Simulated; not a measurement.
# A series in volume per atom on PbO2

Results calculated with a development build, not measured. Equation of state of a cubic crystal from periodic Kohn-Sham density functional theory without spin; pressure corrected for the finite basis.

Cell of the first row (space group Fm-3m, No. 225):
```
CELL_PARAMETERS angstrom
0.00000 2.65020 2.65020
2.65020 0.00000 2.65020
2.65020 2.65020 0.00000
ATOMIC_POSITIONS crystal
Pb 0.00000 0.00000 0.00000
O 0.25000 0.25000 0.25000
O 0.75000 0.75000 0.75000
```

Settings of every row: formula PbO2; structure type fluorite; functional PBE; spin treatment none; k mesh 35x35x35; occupation method fermi-dirac; occupation width 0.061225619 eV; wave cutoff 420 eV; datasets soft-1 PAW; density cutoff ratio 4.

Limits: a cubic model structure, not a phase known at ambient conditions; no spin-orbit coupling with 6p elements.

| row | volume per atom (Å³) | energy above lowest point (meV/atom) | pressure (GPa) |
| --- | --- | --- | --- |
| 1 | 12.41 | ? | ? |
| 2 | 12.674 | 8.79 | 5.744 |
| 3 | 12.938 | 1.96 | 2.605 |
| 4 | 13.202 | 0 | -0.174 |
| 5 | 13.466 | 2.35 | -2.633 |
| 6 | 13.73 | 8.52 | -4.809 |
| 7 | 13.994 | 18.06 | -6.732 |

Question: what energy above lowest point and pressure should row 1 give?

Worked fit of energy above lowest point. Take u = (V_r/V)^(2/3) − 1 with V_r = 13.334 Å³ an atom, which is twice the finite (Eulerian) strain; such expansions in the strain, on which the Birch-Murnaghan equation of state is built, carry the rest volume and the bulk modulus. The shown rows have u = 0.03442, 0.0203, 0.00665, -0.00655, -0.01932, -0.03169. Least squares give energy above lowest point = 0.668 − 179.7 × u + 11853.2 × u² + 6476 × u³ meV/atom; a parabola predicts inner rows, each left out in turn, worse (root mean square 0.076 against 0.0033 meV/atom). All shown rows lie on it to the printed digit. Its lowest point lies at u = 0.0075, or V = 13.18 Å³ an atom, and the curvature there gives the bulk modulus at fixed shape and fractions, B = (4/9)(1 + u)² E″(u)/V = 132 GPa. The withheld row has u = 0.04904, so the fit gives 0.668 − 179.7 × (0.04904) + 11853.2 × (0.04904)² + 6476 × (0.04904)³ = 21.13 meV/atom.

The calculation gave 21.12 meV/atom. The fit lies 0.01 meV/atom (0.047 % of the column's range) above it, one unit of the last digit. This row lies beyond the range of the fit.

Worked fit of pressure. Take u = (V_r/V)^(2/3) − 1 with V_r = 13.334 Å³ an atom, which is twice the finite (Eulerian) strain; such expansions in the strain, on which the Birch-Murnaghan equation of state is built, carry the rest volume and the bulk modulus. The shown rows have u = 0.03442, 0.0203, 0.00665, -0.00655, -0.01932, -0.03169. Least squares give pressure = −1.4405 + 186.228 × u + 629.53 × u² + 701.2 × u³ GPa; a parabola predicts inner rows, each left out in turn, worse (root mean square 0.0083 against 0.00078 GPa). All shown rows lie on it to the printed digit. The pressure vanishes at u = 0.0075, or V = 13.18 Å³ an atom, and there the bulk modulus at fixed shape and fractions is B = −V dP/dV = (2/3)(1 + u) dP/du = 132 GPa. The withheld row has u = 0.04904, so the fit gives −1.4405 + 186.228 × (0.04904) + 629.53 × (0.04904)² + 701.2 × (0.04904)³ = 9.289 GPa.

The calculation gave 9.288 GPa. The fit lies 0.001 GPa (0.0062 % of the column's range) above it, one unit of the last digit. This row lies beyond the range of the fit.
